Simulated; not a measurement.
# MgCd3: a short molecular-dynamics run

Aim: set MgCd3 (a distorted structure, 8 atoms, not relaxed) in motion for 20 steps of 0.5 fs under a Langevin thermostat at 600 K, and see how temperature, energy and positions respond.

Program: an electronic-structure code. Level of theory: DFT PBE, plane waves, PAW, scalar-relativistic, no spin polarisation. These are calculated values, not measurements.

## (1) Starting point

The cell holds 8 atoms (Cd6Mg2): a = 6.183 Å, b = 6.158 Å, c = 5.008 Å, α = 89.98°, β = 90.14°, γ = 120.20°.

Coordinates:

```
CELL_PARAMETERS angstrom
6.18329 -0.00362 -0.00763
-3.09478 5.32374 0.00110
-0.00617 -0.00254 5.00800
ATOMIC_POSITIONS crystal
Mg 0.34143 0.67240 0.24360
Mg 0.75493 0.37691 0.74621
Cd 0.80368 0.63248 0.28803
Cd 0.18595 0.83231 0.75077
Cd 0.36447 0.18396 0.25277
Cd 0.14419 0.32918 0.72512
Cd 0.85703 0.18908 0.25683
Cd 0.62339 0.82039 0.74790
```

## (2) Dynamics

input.yaml reads:

```yaml
crystal:
  lattice:
    - [6.183288, -0.003618, -0.007627]
    - [-3.094778, 5.32374, 0.001098]
    - [-0.006173, -0.002538, 5.008003]
  atoms:
    - { symbol: Mg, position: [0.341433, 0.672403, 0.243602] }
    - { symbol: Mg, position: [0.754931, 0.376907, 0.746213] }
    - { symbol: Cd, position: [0.803676, 0.632483, 0.288028] }
    - { symbol: Cd, position: [0.185952, 0.832313, 0.750766] }
    - { symbol: Cd, position: [0.36447, 0.18396, 0.252767] }
    - { symbol: Cd, position: [0.144191, 0.329179, 0.725123] }
    - { symbol: Cd, position: [0.857035, 0.18908, 0.256832] }
    - { symbol: Cd, position: [0.623391, 0.82039, 0.747899] }
kpoints:
  mp_grid: { grid: [3, 3, 3] }
magnetization:
  spin_polarized: false
scf:
  occupations: { method: fermi_dirac, width: 0.1 }
hamiltonian:
  pseudopotentials: { kind: paw }
  xc: pbe
basis:
  ecutwfc: 420
md:
  timestep: 0.5
  n_steps: 20
  ensemble: nvt_langevin
  temperature: 600.0
  initial_velocities: maxwell_boltzmann
  seed: 632052
```

Launch:

```bash
$ dft run input.yaml --threads 2 --pin off --max-ram 2560MiB --backend cpu --events-out ev --progress --plain --runs-dir out
```

The log of the run:

```text
Warning: md: disabling space-group detection — thermal motion breaks the input geometry's symmetry, so no spatial operation reduces the k-mesh or symmetrises the density; time reversal is kept, so that k and −k are solved as one point where they differ and the mesh holds both, and exact exchange and, on two spinor components, a DFT+U term hold to it where the run has them: on two components no moment then forms, and a state that bears one, which a typed moment (crystal.atoms[].spin; refused beside efield: under a hybrid functional) reaches, can lie lower, under hf by electronvolts; crystal.symmetry.detect: false (a key that needs symmetry detection or time reversal refuses this as the deck is read) with time_reversal: false beside it drops time reversal too
Warning: RAYON_NUM_THREADS=2 ignored (pool sized by the plan → 2); use --threads N
Engine: dft, aarch64-unknown-linux-gnu
Pseudopotentials: kind: paw
Pseudopotential: Mg, paw, valence charge 10, recommended cutoff 420 eV (normal), Mg.paw
Pseudopotential: Cd, paw, valence charge 20, recommended cutoff 420 eV (normal), Cd.paw
Functional definition: PBE
  parameter kappa = 0.804
  parameter beta = 0.06672455060314922
  exchange = pbe_x(kappa = kappa, mu = beta*pi^2/3)
  correlation = pbe_c(beta = beta)
Crystal: 8 atoms, lattice volume = 164.798 Å³
Basis set: ecut = 420 eV, 3211 PW (Γ), exchange–correlation on 90×90×72 points (8 copies of the dense FFT grid, shifted against one another)
Bands: 84, of which v1, the nominal top of the filled ones, is band 70 counted from 1 (69 counted from 0)
Symmetry: 1 space group operations
k-points: 14 of 27 (time reversal used)
Non-local potential: Mg, projectors of the file, l = 0: 3, l = 1: 2, l = 2: 1
Non-local potential: Cd, projectors of the file, l = 0: 3, l = 1: 2, l = 2: 2, l = 3: 1
PAW form: soft (Blöchl's): semilocal exchange-correlation on the pseudo side does not see the compensation charge
PAW one-centre angular grid: Mg, 110 points (default); XC on 64 Gauss nodes
PAW one-centre angular grid: Cd, 590 points (default); XC on 64 Gauss nodes
Initial density: superposition of atomic densities (neutral atoms: chi_scale 0, normalization atom), corrected by the library's trained network
Initial wavefunctions: pseudopotential atomic-orbital guess
Functional: x = pbe(κ = 0.804, μ = 0.2195149727645171), c = pbe(β = 0.06672455060314922)
SCF iter   1: F=—  HF=-53373.492673 eV  |F-HF|=—  |Δ(HF+E_count)|=         —  Δρ=1.47e-3  dr2=1.10e-2  ethr=1.77e-3  ⟨swp⟩=5.9  Hψ=3956  notcnv=0  defer=21
preconditioner: auto → Kerker (q_TF=auto, 2.655 Å⁻¹)  [metal: Δε(μ)=0.091 eV  Ē_g=12.138 eV  σ=0.100 eV  W_gap=0.22  n_scr=46 (ndim 8)  ℏωp=25.2 eV  f_vac=0.000  D(μ)=3.27/eV (n_scr^D=20)]
SCF iter   2: F=—  HF=-53373.493070 eV  |F-HF|=—  |Δ(HF+E_count)|=   3.97e-4  Δρ=1.02e-3  dr2=5.95e-3  ethr=7.87e-6  ⟨swp⟩=2.9  Hψ=1892  notcnv=0  defer=26
SCF iter   3: F=—  HF=-53373.491851 eV  |F-HF|=—  |Δ(HF+E_count)|=   1.22e-3  Δρ=2.82e-4  dr2=2.93e-4  ethr=4.25e-6  ⟨swp⟩=2.2  Hψ=1680  notcnv=0  defer=26
SCF iter   4: F=—  HF=-53373.491779 eV  |F-HF|=—  |Δ(HF+E_count)|=   7.20e-5  Δρ=1.17e-4  dr2=3.22e-5  ethr=2.10e-7  ⟨swp⟩=2.8  Hψ=1830  notcnv=0  defer=26
SCF iter   5: F=—  HF=-53373.491761 eV  |F-HF|=—  |Δ(HF+E_count)|=   1.75e-5  Δρ=4.16e-5  dr2=3.90e-6  ethr=2.30e-8  ⟨swp⟩=2.0  Hψ=1710  notcnv=0  defer=26
SCF iter   6: F=—  HF=-53373.491885 eV  |F-HF|=—  |Δ(HF+E_count)|=   1.24e-4  Δρ=1.51e-5  dr2=4.91e-7  ethr=2.78e-9  ⟨swp⟩=2.0  Hψ=1670  notcnv=0  defer=26
SCF iter   7: F=—  HF=-53373.491885 eV  |F-HF|=—  |Δ(HF+E_count)|=   4.14e-8  Δρ=4.46e-6  dr2=4.47e-8  ethr=3.50e-10  ⟨swp⟩=2.0  Hψ=1658  notcnv=0  defer=26
SCF iter   8: F=—  HF=-53373.491885 eV  |F-HF|=—  |Δ(HF+E_count)|=   2.32e-9  Δρ=2.22e-6  dr2=8.64e-9  ethr=5.71e-12  ⟨swp⟩=4.0  Hψ=3780  notcnv=0
SCF iter   9: F=-53373.491885 eV  HF=-53373.491885 eV  |F-HF|=4.66e-10  |Δ(HF+E_count)|=   2.03e-9  Δρ=5.77e-7  dr2=9.09e-10  ethr=5.71e-12  ⟨swp⟩=3.8  Hψ=3241  notcnv=0
SCF 1 converged in 9 iterations: F = -53373.491885 eV  dr2 = 9.09e-10
md step     0: t =     0.00 fs  T =   525.0 K  F+E_penalty+E_count = -53373.49188506 eV  E_kin = 0.542892 eV  (9 SCF iters)
Initial density: handed on by an earlier stage of this run
Initial wavefunctions: those handed on with the density
iter 1 solved again at ethr=2.20e-7 eV; its pass at ethr=3.10e-3 eV (dr2=3.08e-4 eV) is discarded
SCF iter   1: F=—  HF=-53373.491907 eV  |F-HF|=—  |Δ(HF+E_count)|=         —  Δρ=1.07e-4  dr2=2.59e-5  ethr=2.20e-7  ⟨swp⟩=2.1  Hψ=4347  notcnv=0
preconditioner: auto → Kerker (q_TF=auto, 2.655 Å⁻¹)  [metal: Δε(μ)=0.081 eV  Ē_g=12.135 eV  σ=0.100 eV  W_gap=0.20  n_scr=46 (ndim 8)  ℏωp=25.2 eV  f_vac=0.000  D(μ)=3.31/eV (n_scr^D=20)]
SCF iter   2: F=—  HF=-53373.491867 eV  |F-HF|=—  |Δ(HF+E_count)|=   3.99e-5  Δρ=6.35e-5  dr2=1.11e-5  ethr=1.85e-8  ⟨swp⟩=1.4  Hψ=1181  notcnv=0
SCF iter   3: F=—  HF=-53373.492025 eV  |F-HF|=—  |Δ(HF+E_count)|=   1.57e-4  Δρ=1.30e-5  dr2=4.59e-7  ethr=7.94e-9  ⟨swp⟩=2.0  Hψ=1752  notcnv=0
SCF iter   4: F=—  HF=-53373.492024 eV  |F-HF|=—  |Δ(HF+E_count)|=   8.87e-8  Δρ=4.95e-6  dr2=1.05e-7  ethr=3.28e-10  ⟨swp⟩=2.9  Hψ=2074  notcnv=0
SCF iter   5: F=-53373.492024 eV  HF=-53373.492024 eV  |F-HF|=3.16e-9  |Δ(HF+E_count)|=   2.25e-8  Δρ=2.09e-6  dr2=7.28e-9  ethr=5.71e-12  ⟨swp⟩=3.0  Hψ=4028  notcnv=0
SCF 2 converged in 5 iterations: F = -53373.492024 eV  dr2 = 7.28e-9
md step     1: t =     0.50 fs  T =   549.5 K  F+E_penalty+E_count = -53373.49202441 eV  E_kin = 0.568253 eV  (5 SCF iters)
iter 1 solved again at ethr=2.25e-7 eV; its pass at ethr=3.10e-3 eV (dr2=3.15e-4 eV) is discarded
SCF iter   1: F=—  HF=-53373.492576 eV  |F-HF|=—  |Δ(HF+E_count)|=         —  Δρ=1.14e-4  dr2=2.99e-5  ethr=2.25e-7  ⟨swp⟩=2.1  Hψ=4192  notcnv=0
preconditioner: auto → Kerker (q_TF=auto, 2.655 Å⁻¹)  [metal: Δε(μ)=0.080 eV  Ē_g=12.135 eV  σ=0.100 eV  W_gap=0.20  n_scr=46 (ndim 8)  ℏωp=25.2 eV  f_vac=0.000  D(μ)=3.31/eV (n_scr^D=20)]
SCF iter   2: F=—  HF=-53373.492591 eV  |F-HF|=—  |Δ(HF+E_count)|=   1.56e-5  Δρ=6.76e-5  dr2=1.28e-5  ethr=2.13e-8  ⟨swp⟩=1.5  Hψ=1183  notcnv=0
SCF iter   3: F=—  HF=-53373.492510 eV  |F-HF|=—  |Δ(HF+E_count)|=   8.11e-5  Δρ=1.37e-5  dr2=5.39e-7  ethr=9.17e-9  ⟨swp⟩=2.0  Hψ=1752  notcnv=0
SCF iter   4: F=—  HF=-53373.492669 eV  |F-HF|=—  |Δ(HF+E_count)|=   1.59e-4  Δρ=5.30e-6  dr2=1.20e-7  ethr=3.85e-10  ⟨swp⟩=3.0  Hψ=2083  notcnv=0
SCF iter   5: F=—  HF=-53373.492669 eV  |F-HF|=—  |Δ(HF+E_count)|=   2.62e-8  Δρ=2.20e-6  dr2=8.37e-9  ethr=8.56e-11  ⟨swp⟩=3.0  Hψ=1807  notcnv=0
SCF iter   6: F=-53373.492669 eV  HF=-53373.492669 eV  |F-HF|=7.13e-10  |Δ(HF+E_count)|=  5.97e-10  Δρ=7.13e-7  dr2=1.45e-9  ethr=5.71e-12  ⟨swp⟩=3.9  Hψ=3249  notcnv=0
SCF 3 converged in 6 iterations: F = -53373.492669 eV  dr2 = 1.45e-9
md step     2: t =     1.00 fs  T =   555.9 K  F+E_penalty+E_count = -53373.49266860 eV  E_kin = 0.574892 eV  (6 SCF iters)
iter 1 solved again at ethr=2.10e-8 eV; its pass at ethr=3.10e-3 eV (dr2=2.94e-5 eV) is discarded
SCF iter   1: F=—  HF=-53373.493662 eV  |F-HF|=—  |Δ(HF+E_count)|=         —  Δρ=1.16e-4  dr2=3.08e-5  ethr=2.10e-8  ⟨swp⟩=2.0  Hψ=3865  notcnv=0
preconditioner: auto → Kerker (q_TF=auto, 2.655 Å⁻¹)  [metal: Δε(μ)=0.079 eV  Ē_g=12.135 eV  σ=0.100 eV  W_gap=0.19  n_scr=46 (ndim 8)  ℏωp=25.2 eV  f_vac=0.000  D(μ)=3.32/eV (n_scr^D=20)]
SCF iter   2: F=—  HF=-53373.493657 eV  |F-HF|=—  |Δ(HF+E_count)|=   4.47e-6  Δρ=6.89e-5  dr2=1.29e-5  ethr=2.10e-8  ⟨swp⟩=1.0  Hψ=1176  notcnv=0
SCF iter   3: F=—  HF=-53373.493655 eV  |F-HF|=—  |Δ(HF+E_count)|=   2.12e-6  Δρ=1.17e-5  dr2=5.38e-7  ethr=9.19e-9  ⟨swp⟩=2.0  Hψ=1752  notcnv=0
SCF iter   4: F=—  HF=-53373.493768 eV  |F-HF|=—  |Δ(HF+E_count)|=   1.13e-4  Δρ=5.36e-6  dr2=8.57e-8  ethr=3.84e-10  ⟨swp⟩=2.4  Hψ=1805  notcnv=0
SCF iter   5: F=-53373.493768 eV  HF=-53373.493768 eV  |F-HF|=2.93e-9  |Δ(HF+E_count)|=   1.77e-8  Δρ=1.75e-6  dr2=7.67e-9  ethr=5.71e-12  ⟨swp⟩=2.9  Hψ=4263  notcnv=0
SCF 4 converged in 5 iterations: F = -53373.493768 eV  dr2 = 7.67e-9
md step     3: t =     1.50 fs  T =   553.1 K  F+E_penalty+E_count = -53373.49376822 eV  E_kin = 0.571975 eV  (5 SCF iters)
iter 1 solved again at ethr=2.26e-8 eV; its pass at ethr=3.10e-3 eV (dr2=3.17e-5 eV) is discarded
SCF iter   1: F=—  HF=-53373.495115 eV  |F-HF|=—  |Δ(HF+E_count)|=         —  Δρ=1.17e-4  dr2=3.18e-5  ethr=2.26e-8  ⟨swp⟩=2.0  Hψ=3810  notcnv=0
preconditioner: auto → Kerker (q_TF=auto, 2.655 Å⁻¹)  [metal: Δε(μ)=0.077 eV  Ē_g=12.135 eV  σ=0.100 eV  W_gap=0.19  n_scr=46 (ndim 8)  ℏωp=25.2 eV  f_vac=0.000  D(μ)=3.32/eV (n_scr^D=20)]
SCF iter   2: F=—  HF=-53373.495126 eV  |F-HF|=—  |Δ(HF+E_count)|=   1.09e-5  Δρ=7.02e-5  dr2=1.39e-5  ethr=2.26e-8  ⟨swp⟩=1.0  Hψ=1176  notcnv=0
SCF iter   3: F=—  HF=-53373.495116 eV  |F-HF|=—  |Δ(HF+E_count)|=   1.01e-5  Δρ=1.25e-5  dr2=4.43e-7  ethr=9.93e-9  ⟨swp⟩=2.0  Hψ=1753  notcnv=0
SCF iter   4: F=—  HF=-53373.495254 eV  |F-HF|=—  |Δ(HF+E_count)|=   1.39e-4  Δρ=4.53e-6  dr2=8.02e-8  ethr=3.16e-10  ⟨swp⟩=3.0  Hψ=2123  notcnv=0
SCF iter   5: F=—  HF=-53373.495254 eV  |F-HF|=—  |Δ(HF+E_count)|=   1.69e-8  Δρ=1.88e-6  dr2=8.62e-9  ethr=5.73e-11  ⟨swp⟩=2.9  Hψ=2043  notcnv=0
SCF iter   6: F=-53373.495254 eV  HF=-53373.495254 eV  |F-HF|=2.47e-10  |Δ(HF+E_count)|=  8.73e-10  Δρ=6.13e-7  dr2=7.22e-10  ethr=5.71e-12  ⟨swp⟩=4.0  Hψ=3339  notcnv=0
SCF 5 converged in 6 iterations: F = -53373.495254 eV  dr2 = 7.22e-10
md step     4: t =     2.00 fs  T =   529.2 K  F+E_penalty+E_count = -53373.49525428 eV  E_kin = 0.547235 eV  (6 SCF iters)
iter 1 solved again at ethr=6.00e-10 eV; its pass at ethr=3.10e-3 eV (dr2=8.39e-7 eV) is discarded
SCF iter   1: F=—  HF=-53373.497295 eV  |F-HF|=—  |Δ(HF+E_count)|=         —  Δρ=7.89e-6  dr2=1.46e-7  ethr=6.00e-10  ⟨swp⟩=2.1  Hψ=3907  notcnv=0  defer=3
preconditioner: auto → Kerker (q_TF=auto, 2.655 Å⁻¹)  [metal: Δε(μ)=0.076 eV  Ē_g=12.135 eV  σ=0.100 eV  W_gap=0.19  n_scr=46 (ndim 8)  ℏωp=25.2 eV  f_vac=0.000  D(μ)=3.33/eV (n_scr^D=20)]
SCF iter   2: F=—  HF=-53373.497297 eV  |F-HF|=—  |Δ(HF+E_count)|=   2.11e-6  Δρ=4.24e-6  dr2=4.90e-8  ethr=1.04e-10  ⟨swp⟩=2.0  Hψ=2046  notcnv=0  defer=3
SCF iter   3: F=-53373.497297 eV  HF=-53373.497297 eV  |F-HF|=2.02e-9  |Δ(HF+E_count)|=   9.58e-9  Δρ=1.11e-6  dr2=3.52e-9  ethr=5.71e-12  ⟨swp⟩=2.0  Hψ=3973  notcnv=0
SCF 6 converged in 3 iterations: F = -53373.497297 eV  dr2 = 3.52e-9
md step     5: t =     2.50 fs  T =   523.8 K  F+E_penalty+E_count = -53373.49729689 eV  E_kin = 0.541653 eV  (3 SCF iters)
SCF iter   1: F=—  HF=-53373.500194 eV  |F-HF|=—  |Δ(HF+E_count)|=         —  Δρ=7.82e-6  dr2=1.20e-7  ethr=1.04e-9  ⟨swp⟩=4.9  Hψ=3452  notcnv=0  defer=14
preconditioner: auto → Kerker (q_TF=auto, 2.655 Å⁻¹)  [metal: Δε(μ)=0.075 eV  Ē_g=12.135 eV  σ=0.100 eV  W_gap=0.18  n_scr=46 (ndim 8)  ℏωp=25.2 eV  f_vac=0.000  D(μ)=3.33/eV (n_scr^D=20)]
SCF iter   2: F=—  HF=-53373.500194 eV  |F-HF|=—  |Δ(HF+E_count)|=   1.68e-8  Δρ=4.52e-6  dr2=4.43e-8  ethr=8.59e-11  ⟨swp⟩=1.0  Hψ=1358  notcnv=0  defer=14
SCF iter   3: F=-53373.500194 eV  HF=-53373.500194 eV  |F-HF|=1.20e-9  |Δ(HF+E_count)|=   7.36e-9  Δρ=8.61e-7  dr2=2.11e-9  ethr=5.71e-12  ⟨swp⟩=2.0  Hψ=3973  notcnv=0
SCF 7 converged in 3 iterations: F = -53373.500194 eV  dr2 = 2.11e-9
md step     6: t =     3.00 fs  T =   509.2 K  F+E_penalty+E_count = -53373.50019391 eV  E_kin = 0.526582 eV  (3 SCF iters)
SCF iter   1: F=—  HF=-53373.503212 eV  |F-HF|=—  |Δ(HF+E_count)|=         —  Δρ=1.30e-5  dr2=5.01e-7  ethr=8.59e-10  ⟨swp⟩=4.5  Hψ=3404  notcnv=0  defer=16
preconditioner: auto → Kerker (q_TF=auto, 2.655 Å⁻¹)  [metal: Δε(μ)=0.073 eV  Ē_g=12.135 eV  σ=0.100 eV  W_gap=0.18  n_scr=46 (ndim 8)  ℏωp=25.2 eV  f_vac=0.000  D(μ)=3.34/eV (n_scr^D=20)]
SCF iter   2: F=—  HF=-53373.503212 eV  |F-HF|=—  |Δ(HF+E_count)|=   8.50e-8  Δρ=6.74e-6  dr2=1.37e-7  ethr=3.58e-10  ⟨swp⟩=1.0  Hψ=1358  notcnv=0  defer=16
```

## (3) More of the same log

Output, continued:

```text
SCF iter   3: F=—  HF=-53373.503212 eV  |F-HF|=—  |Δ(HF+E_count)|=   2.46e-8  Δρ=1.78e-6  dr2=8.92e-9  ethr=9.80e-11  ⟨swp⟩=2.1  Hψ=1716  notcnv=0  defer=16
SCF iter   4: F=-53373.503212 eV  HF=-53373.503212 eV  |F-HF|=6.98e-10  |Δ(HF+E_count)|=   1.40e-9  Δρ=5.21e-7  dr2=1.09e-9  ethr=5.71e-12  ⟨swp⟩=4.0  Hψ=3230  notcnv=0
SCF 8 converged in 4 iterations: F = -53373.503212 eV  dr2 = 1.09e-9
md step     7: t =     3.50 fs  T =   537.7 K  F+E_penalty+E_count = -53373.50321212 eV  E_kin = 0.555989 eV  (4 SCF iters)
SCF iter   1: F=—  HF=-53373.506316 eV  |F-HF|=—  |Δ(HF+E_count)|=         —  Δρ=8.41e-6  dr2=1.74e-7  ethr=3.58e-9  ⟨swp⟩=3.8  Hψ=3035  notcnv=0  defer=18
preconditioner: auto → Kerker (q_TF=auto, 2.655 Å⁻¹)  [metal: Δε(μ)=0.072 eV  Ē_g=12.135 eV  σ=0.100 eV  W_gap=0.18  n_scr=46 (ndim 8)  ℏωp=25.2 eV  f_vac=0.000  D(μ)=3.35/eV (n_scr^D=20)]
SCF iter   2: F=—  HF=-53373.506316 eV  |F-HF|=—  |Δ(HF+E_count)|=   2.84e-8  Δρ=4.74e-6  dr2=5.78e-8  ethr=1.25e-10  ⟨swp⟩=1.1  Hψ=1359  notcnv=0  defer=18
SCF iter   3: F=-53373.506316 eV  HF=-53373.506316 eV  |F-HF|=2.94e-9  |Δ(HF+E_count)|=   1.19e-8  Δρ=1.45e-6  dr2=5.72e-9  ethr=5.71e-12  ⟨swp⟩=2.1  Hψ=3974  notcnv=0
SCF 9 converged in 3 iterations: F = -53373.506316 eV  dr2 = 5.72e-9
md step     8: t =     4.00 fs  T =   544.2 K  F+E_penalty+E_count = -53373.50631643 eV  E_kin = 0.562735 eV  (3 SCF iters)
SCF iter   1: F=—  HF=-53373.509552 eV  |F-HF|=—  |Δ(HF+E_count)|=         —  Δρ=1.02e-5  dr2=2.60e-7  ethr=1.25e-9  ⟨swp⟩=3.4  Hψ=3138  notcnv=0  defer=19
preconditioner: auto → Kerker (q_TF=auto, 2.655 Å⁻¹)  [metal: Δε(μ)=0.070 eV  Ē_g=12.135 eV  σ=0.100 eV  W_gap=0.17  n_scr=46 (ndim 8)  ℏωp=25.2 eV  f_vac=0.000  D(μ)=3.35/eV (n_scr^D=20)]
SCF iter   2: F=—  HF=-53373.509551 eV  |F-HF|=—  |Δ(HF+E_count)|=   5.05e-8  Δρ=4.99e-6  dr2=5.05e-8  ethr=1.86e-10  ⟨swp⟩=2.9  Hψ=1981  notcnv=0  defer=19
SCF iter   3: F=-53373.509551 eV  HF=-53373.509551 eV  |F-HF|=8.59e-10  |Δ(HF+E_count)|=   6.00e-9  Δρ=9.09e-7  dr2=1.99e-9  ethr=5.71e-12  ⟨swp⟩=3.0  Hψ=3990  notcnv=0
SCF 10 converged in 3 iterations: F = -53373.509551 eV  dr2 = 1.99e-9
md step     9: t =     4.50 fs  T =   544.0 K  F+E_penalty+E_count = -53373.50955145 eV  E_kin = 0.562536 eV  (3 SCF iters)
[... from here on, the SCF cycles and remarks between the steps are left out ...]
md step    10: t =     5.00 fs  T =   555.5 K  F+E_penalty+E_count = -53373.51270010 eV  E_kin = 0.574437 eV  (6 SCF iters)
md step    11: t =     5.50 fs  T =   604.1 K  F+E_penalty+E_count = -53373.51633059 eV  E_kin = 0.624724 eV  (3 SCF iters)
md step    12: t =     6.00 fs  T =   619.4 K  F+E_penalty+E_count = -53373.52033169 eV  E_kin = 0.640479 eV  (3 SCF iters)
md step    13: t =     6.50 fs  T =   615.2 K  F+E_penalty+E_count = -53373.52438903 eV  E_kin = 0.636148 eV  (3 SCF iters)
md step    14: t =     7.00 fs  T =   634.0 K  F+E_penalty+E_count = -53373.52907260 eV  E_kin = 0.655590 eV  (3 SCF iters)
md step    15: t =     7.50 fs  T =   678.3 K  F+E_penalty+E_count = -53373.53431696 eV  E_kin = 0.701408 eV  (3 SCF iters)
md step    16: t =     8.00 fs  T =   678.6 K  F+E_penalty+E_count = -53373.53980927 eV  E_kin = 0.701702 eV  (3 SCF iters)
md step    17: t =     8.50 fs  T =   664.4 K  F+E_penalty+E_count = -53373.54538021 eV  E_kin = 0.687050 eV  (3 SCF iters)
md step    18: t =     9.00 fs  T =   672.8 K  F+E_penalty+E_count = -53373.55118431 eV  E_kin = 0.695679 eV  (3 SCF iters)
md step    19: t =     9.50 fs  T =   724.7 K  F+E_penalty+E_count = -53373.55737733 eV  E_kin = 0.749404 eV  (3 SCF iters)
iter 1 solved again at ethr=2.14e-7 eV; its pass at ethr=3.10e-3 eV (dr2=3.00e-4 eV) is discarded
SCF iter   1: F=—  HF=-53373.563507 eV  |F-HF|=—  |Δ(HF+E_count)|=         —  Δρ=1.79e-4  dr2=8.57e-5  ethr=2.14e-7  ⟨swp⟩=3.0  Hψ=4718  notcnv=0
preconditioner: auto → Kerker (q_TF=auto, 2.655 Å⁻¹)  [metal: Δε(μ)=0.047 eV  Ē_g=12.131 eV  σ=0.100 eV  W_gap=0.12  n_scr=46 (ndim 8)  ℏωp=25.2 eV  f_vac=0.000  D(μ)=3.44/eV (n_scr^D=20)]
SCF iter   2: F=—  HF=-53373.563495 eV  |F-HF|=—  |Δ(HF+E_count)|=   1.17e-5  Δρ=1.07e-4  dr2=3.68e-5  ethr=6.12e-8  ⟨swp⟩=1.7  Hψ=1196  notcnv=0
SCF iter   3: F=—  HF=-53373.563475 eV  |F-HF|=—  |Δ(HF+E_count)|=   1.98e-5  Δρ=1.86e-5  dr2=1.23e-6  ethr=2.63e-8  ⟨swp⟩=2.1  Hψ=1753  notcnv=0
SCF iter   4: F=—  HF=-53373.563573 eV  |F-HF|=—  |Δ(HF+E_count)|=   9.79e-5  Δρ=7.62e-6  dr2=1.88e-7  ethr=8.79e-10  ⟨swp⟩=3.0  Hψ=2089  notcnv=0
SCF iter   5: F=—  HF=-53373.563573 eV  |F-HF|=—  |Δ(HF+E_count)|=   3.77e-8  Δρ=2.98e-6  dr2=1.68e-8  ethr=1.34e-10  ⟨swp⟩=2.0  Hψ=2032  notcnv=0
SCF iter   6: F=-53373.563573 eV  HF=-53373.563573 eV  |F-HF|=6.55e-10  |Δ(HF+E_count)|=  6.98e-10  Δρ=8.53e-7  dr2=1.89e-9  ethr=5.71e-12  ⟨swp⟩=4.0  Hψ=3323  notcnv=0
SCF 21 converged in 6 iterations: F = -53373.563573 eV  dr2 = 1.89e-9
md step    20: t =    10.00 fs  T =   719.8 K  F+E_penalty+E_count = -53373.56357302 eV  E_kin = 0.744321 eV  (6 SCF iters)
SCF converged after 6 iterations
Free energy (F): -53373.563573 eV
Harris-Foulkes:  -53373.563573 eV  (|F-HF|=6.55e-10)
Internal energy: -53373.444620 eV  (E = F + TS)
E sigma→0 (E₀):  -53373.504097 eV
Entropy (-TS):   -0.118953 eV (-14.869 meV/atom)
Fermi energy:    13.466232 eV
--- Per-component energies (eV) ---
  E_band       = -3106.513916
  E_kinetic    = 3185.657603
  E_local      = -21402.313917  (includes V_loc(G=0)·N_el)
  E_nonlocal   = 379.989253
  E_hartree    = 9711.100648
  E_xc         = -1125.048954
  E_vxc        = -1413.806310  (∫ρ·V_xc dr)
  E_paw        = -25072.704723  (= ΣΔE_a)
  E_vpaw       = -3278.243226  (= ΣTr[D̂ρ^β])
  E_aug_tail   = 0.000076  (compensation charges beyond the density's cutoff)
  E_ewald      = -19050.124607
  E_smearing   = -0.118953  (= −TS)
  E_closure    = 0.000000  (closes the sum)
  Σ components = -53373.563573   (vs F -53373.563573, Δ=0.00e0)
--- Forces (eV/Å), atoms counted from 1 ---
  atom   1  Mg    -0.18284983    -0.03344878    -0.20837705
  atom   2  Mg    -1.06313217    -0.68730704     0.69225788
  atom   3  Cd     0.30465735     1.55985217    -0.56818736
  atom   4  Cd    -0.91093351     0.83279078     0.12553372
  atom   5  Cd    -0.53806123    -0.89632247    -0.24827157
  atom   6  Cd     1.07735562    -0.41181215     0.67427040
  atom   7  Cd     0.07373667    -0.63286195    -0.78409852
  atom   8  Cd     1.23921087     0.26910812     0.31687746
  max |Σ_I F_I| component: 1.62e-5 eV/Å
--- MD trajectory: 20 steps, t = 0.0 → 10.0 fs ---
  final state: T = 719.8 K   F+E_penalty+E_count = -53373.56357302 eV   E_kin = 0.744321 eV
```

Wall time 2.1 min (2 threads of Arm Neoverse V1, shared host); peak memory 0.6 GiB.

[end of part 1 of 2]
